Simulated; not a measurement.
# Fe, diamond: geometry optimisation

These are results of DFT, revPBE, plane waves (420 eV) with PAW, scalar-relativistic, not measurements. (PAW data from PBE, frozen cores regenerated.)

k-point mesh 11×11×11, Fermi-Dirac smearing 0.05 eV, starting moments 2.50, -2.50 μB. Cell and atoms relax.

Starting structure:

```
Fe
1.0
     0.00000    2.51451    2.51451
     2.51451    0.00000    2.51451
     2.51451    2.51451    0.00000
Fe
2
Cartesian
  0.6286 0.6286 0.6286
  4.4004 4.4004 4.4004
```

Question: The pressure at the start is -9.4 GPa. By how much does the volume change?

Answer: From 15.90 to 14.73 Å³ per atom, -7.3 %. The final cell has a = 4.903 Å.

Question: How much energy does the relaxation gain?

Answer: 36.8 meV per atom.

Path of the relaxation (the plane waves are chosen anew near the end, which can shift the energy a little):

```json
{"step": "0", "E − E(final) (meV/atom)": "36.79", "V (Å³/atom)": "15.899", "P (GPa)": "-9.41", "max force (eV/Å)": "0.000"}
{"step": "1", "E − E(final) (meV/atom)": "6.17", "V (Å³/atom)": "15.202", "P (GPa)": "-4.31", "max force (eV/Å)": "0.000"}
{"step": "2", "E − E(final) (meV/atom)": "-0.49", "V (Å³/atom)": "14.661", "P (GPa)": "0.69", "max force (eV/Å)": "0.000"}
{"step": "3", "E − E(final) (meV/atom)": "-0.60", "V (Å³/atom)": "14.733", "P (GPa)": "-0.04", "max force (eV/Å)": "0.000"}
{"step": "4", "E − E(final) (meV/atom)": "0.00", "V (Å³/atom)": "14.733", "P (GPa)": "-0.01", "max force (eV/Å)": "0.000"}
```

Question: Which magnetic state does it end in?

Answer: non-magnetic.

The revPBE relaxation behind this (2 atoms in its input) took 34 s of wall time on 2 threads of Arm Neoverse V1. The host was shared with other jobs. The program was a development build.
